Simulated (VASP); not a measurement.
Runs of VASP 6.6.1 on ZrSe2. The cell holds a slab with vacuum, 3 atoms: a = 3.755 Å, b = 3.755 Å, c = 32.000 Å, α = 90.00°, β = 90.00°, γ = 120.00°. The cell was built by a generator and needn't be a form met in nature.

```csv
cell,k mesh,smearing,gap on the mesh (eV),largest force (eV/Å)
"P-3m1, 130.22 Å³/atom",12 × 12 × 1,gaussian 0.02 eV,0.38,0.02
"P-3m1, 147.19 Å³/atom",6 × 6 × 1,gaussian 0.1 eV,(a),1.59
"P-3m1, 130.87 Å³/atom",12 × 12 × 1,gaussian 0.02 eV,0.42,(b)
"P-3m1, 130.87 Å³/atom",6 × 6 × 1,gaussian 0.1 eV,0.40,0.02
```

Alike in all rows: task single point; level PBE+D3(BJ); potentials or basis VASP PAW PBE potentials, release 64 (Zr_sv, Se); no spin polarisation; cutoff (eV) 520.

Q: Fill in the values left out.

A: (a) 0.55; (b) 0.04.

A k mesh can miss the band edges, and the runs leave out spin-orbit coupling on Se, Zr.

Time and hardware: 4 timed runs behind this (PBE+D3(BJ) single point; inputs of 3 atoms) needed 1.8 to 12 min of wall time each, on one MPI rank of Intel Xeon Platinum 8488C (Sapphire Rapids). The hosts were shared with other jobs, which can slow a run.
